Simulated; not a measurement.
The elements of this relaxed trial crystal are hidden behind letters.

```
lattice vectors (Å)
   5.3165   -2.0117    0.0000
   5.3165    2.0117    0.0000
  -4.4827    0.0000    5.4532
fractional positions
X 0.4085 0.4085 0.6063
Z 0.3693 0.3693 0.1791
Z 0.0897 0.0897 0.9553
Z 0.9910 0.9910 0.1797
Q 0.9603 0.9603 0.6247
Q 0.1812 0.1812 0.4549
```

Method: DFT PBE, scalar-relativistic, plane waves, PAW. The final run on the 6-atom cell used 420 eV, a Γ-centred 8×8×6 mesh, 0.10 eV smearing and no spin polarisation.

- Space group: Cm (No. 8)
- Conventional cell: a = 10.633 Å, b = 4.023 Å, c = 7.059 Å, β = 129.4°
- Volume per atom: 19.44 Å³
- Density: 4.20 g/cm³
- Energy over the elements: −1.15 eV/atom
- Gap on the 8×8×6 mesh of the 6-atom cell: 0 eV (the bands meet within 0.015 eV)

Energies are uncorrected and count from the elements' standard states at the same level.

Question: X is a d-block element of period 6, Z is a p-block element of period 3 and Q is a p-block element of period 2. Which elements are they?

Answer: X = Hf, Z = Si, Q = O, so the formula is HfSi3O2. Density times volume gives a mean mass of 4.20 × 19.44/1.6605 = 49.2 u per atom, and this set has 49.1 u. Around Hf lie 1 O at 1.92 Å, 2 O at 2.07 Å and 3 Si at 2.77–2.79 Å; around Si on its first site lie 3 Si at 2.32–2.39 Å and 1 Hf at 2.77 Å; O on its first site is surrounded by 1 Si at 1.81 Å and 2 Hf at 2.07 Å; 3 more sites not described. Other sets within the hints have nearly the same mass, so mass alone doesn't settle it; this one was computed.

Spin–orbit coupling, which can matter for Hf, is left out. The zero gap may come from the functional, which often closes small gaps, or the cell may be a true semimetal. Symmetry constrained the relaxation, so the result can be a saddle point. Another cell of the same search, in C2/m, lies 151 meV/atom lower, so this cell isn't the stable form at this level.

Time and hardware: 4 of the runs behind this (inputs of 6 to 12 atoms; 1 unconverged or failed) lasted 58 s to 4 min of wall time each, on one thread of Intel Xeon 6975P-C (Granite Rapids). Launch command: `dft run input.yaml --threads 1 --pin off --max-ram 2560MiB --backend cpu --events-out ev --progress --plain --runs-dir out`. The hosts were shared with other jobs. The program was a development build.
